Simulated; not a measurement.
An input for a plane-wave PAW code:

```yaml
crystal:
  lattice:
    - [0.0, 2.7866943812, 2.7866943812]
    - [2.7866943812, 0.0, 2.7866943812]
    - [5.5733887624, 5.5733887624, 0.0]
  atoms:
    - { symbol: Pa, position: [0.0, 0.0, 0.0], spin: 1.0 }
    - { symbol: O, position: [0.25, 0.25, 0.125] }
    - { symbol: O, position: [0.75, 0.75, 0.375] }
    - { symbol: Pa, position: [0.0, 0.0, 0.5], spin: -1.0 }
    - { symbol: O, position: [0.25, 0.25, 0.625] }
    - { symbol: O, position: [0.75, 0.75, 0.875] }
basis:
  ecutwfc: 420
  ecutrho_ratio: 4
kpoints:
  mp_grid: { grid: [4, 4, 4] }
hamiltonian:
  xc: pbe
  hubbard: { sites: [{ species: Pa, l: f, u_eff: 3.0 }] }
scf:
  occupations: { method: gaussian, width: 0.05 }
output:
  forces: true
  stress: true
  eigenvalues: true
  populations: true
  hubbard: { sites: [{ species: Pa, l: f }] }
magnetization:
  spin_polarized: true
```

Launched as:
```sh
dft run input.yaml --threads 2 --pin off --max-ram 2662MiB --backend cpu --events-out ev --progress --plain --runs-dir out
```

The start was a prototype's sites filled with these elements; the Crystallography Open Database holds the compound in this structure.

Predict the main results.

Pressure -0.4 GPa, gap on the mesh 1.89 eV, site spin moments Pa 0.80, -0.80 μB, largest force component 0.110 eV/Å (PBE+U, scalar-relativistic).

Output, machine lines left out:

```
O: projections on atomic orbitals take those of the free atom [He] 2s2 2p4, of charge +0.00 (hamiltonian.pseudopotentials.projection_atoms); the dataset's partial waves leave at most 1.9e-8 of an orbital's norm unspanned inside its sphere
band count auto-derived: 43, from the close of a first SCF at 32 (N_el = 50.0; filled up to band 25; 32 by the electrons, moments and atoms)
Pseudopotentials: kind: paw
Pseudopotential: Pa, paw, valence charge 13, recommended cutoff 420 eV (normal), Pa.paw
Pseudopotential: O, paw, valence charge 6, recommended cutoff 420 eV (normal), O.paw
Crystal: 6 atoms, lattice volume = 86.562 Å³
Basis set: ecut = 420 eV, 1701 PW (Γ), exchange–correlation on 54×54×108 points (8 copies of the dense FFT grid, shifted against one another)
Bands: 32, of which v1, the nominal top of the filled ones, is band 25 counted from 1 (24 counted from 0)
Symmetry: 12 space group operations
Space group: R-3m (ITA 166), of the structure as read, at distance tolerance 4.4e-5 Å
Magnetic group: BNS 166.102 (UNI 1332), of the structure as read, at distance tolerance 4.4e-5 Å
k-points: 13 of 64
Initial density: superposition of atomic densities (chi_scale 0.1, normalization cell, long waves kept (reshape's long-wave potential 0.00 eV rms))
Starting moments: Σ|m| = 2 μB on 2 of 6 sites
Starting magnetic order: antiferromagnet; a translation exchanges its spin sublattices: spin-degenerate at every k-point
Initial wavefunctions: pseudopotential atomic-orbital guess
Functional: x = pbe(κ = 0.804, μ = 0.21951), c = pbe(β = 0.06672)
```

SCF trace (energy estimate counted from the last row; the run made several SCF loops, for ionic steps, more bands or searches for a lower state, numbered loop.iteration):
```
iteration  ΔE (eV)  density residual (eV)
      1.1    1.609                 1.63e0
      1.2    1.484                9.68e-1
      1.3    1.356                1.08e-1
      1.4    1.238                2.96e-2
      1.5    1.137                8.83e-3
      1.6    1.066                5.99e-3
      1.7    1.020                2.82e-4
      1.8    0.988                6.24e-4
      1.9    0.968                1.39e-3
     1.10    0.937                4.83e-4
     1.11    0.937                1.94e-4
     1.12    0.937                4.27e-5
     1.13    0.937                4.08e-6
        …        …                      …
      5.1    0.000                1.97e-9
      5.2  2.8e-05                8.23e-6
      5.3    0.000                2.29e-7
      5.4    0.000                4.01e-9
```

```
SCF converged after 2 iterations
Stability not told: the SCF's own minimisation came to no verdict on its close; the lowest value that the minimisation read is 1.3e-2 (residual 2.5e-4): no lower mode is shown, and none is ruled out
Magnetization: 0.0000 μB (25.0000 up, 25.0000 down)
Absolute magnetization: 2.0264 μB (∫|ρ↑−ρ↓|, with the PAW one-centre terms)
Per-site moments (μB) at R_I (Å): [(0.80230, 0.99551), (-0.00741, 0.99551), (0.00739, 0.99551), (-0.80282, 0.99551), (0.00739, 0.99551), (-0.00741, 0.99551)]
Free energy (F): -29573.618442 eV
E sigma→0 (E₀):  -29573.618442 eV
Fermi energy:    15.302882 eV
--- Forces (eV/Å), atoms counted from 1 ---
  atom   1  Pa     0.00000000     0.00000000     0.00000000
  atom   2  O      0.10999060    -0.01951679     0.01951679
  atom   3  O      0.07513859    -0.03933171     0.03933171
  atom   4  Pa     0.00000000     0.00000000     0.00000000
  atom   5  O     -0.07513859     0.03933171    -0.03933171
  atom   6  O     -0.10999060     0.01951679    -0.01951679
--- Stress (GPa, compression-positive) ---
       -0.499335       0.900963      -0.900963
        0.900966      -0.360997      -1.402849
       -0.900966      -1.402849      -0.360997
  P = ⅓ Tr σ = -0.4071 GPa (-4.071 kbar)
--- Löwdin populations: 6 sites ---
  site symbol       q [e]    m [muB]
     0     Pa     11.9496     0.9601
     1      O      6.4845    -0.0112
     2      O      6.4857     0.0111
     3     Pa     11.9552    -0.9600
     4      O      6.4857     0.0111
     5      O      6.4845    -0.0112
--- Occupation matrices: 2 shells (run DFT+U table (all-electron-ortho-atomic); ε = 3.38e-4) ---
  Pa0 f_5F up     Tr n = 1.3121  λ = 0.037 0.039 0.040 0.048 0.050 0.126 0.972
  Pa0 f_5F dn     Tr n = 0.3645  λ = 0.036 0.038 0.039 0.041 0.044 0.051 0.115
  Pa3 f_5F up     Tr n = 0.3651  λ = 0.036 0.038 0.040 0.042 0.044 0.050 0.115
  Pa3 f_5F dn     Tr n = 1.3125  λ = 0.038 0.039 0.041 0.048 0.049 0.125 0.972
```

Total energies depend on the potentials used, so only differences within one code and one set of settings carry meaning.

Open d and f shells can converge to several self-consistent states; this is the one that the run reached. For elements this heavy, spin–orbit coupling would shift levels and gaps; it isn't included here. The order of the orbitals lowers the symmetry: the run keeps 4 of the 12 point operations that the cell and its moments have. Site moments are of spin, integrated over atomic spheres.

The PBE+U single point behind this (6 atoms in its input) took 2 min (wall time) on 2 threads (processor not recorded). The program was a development build.
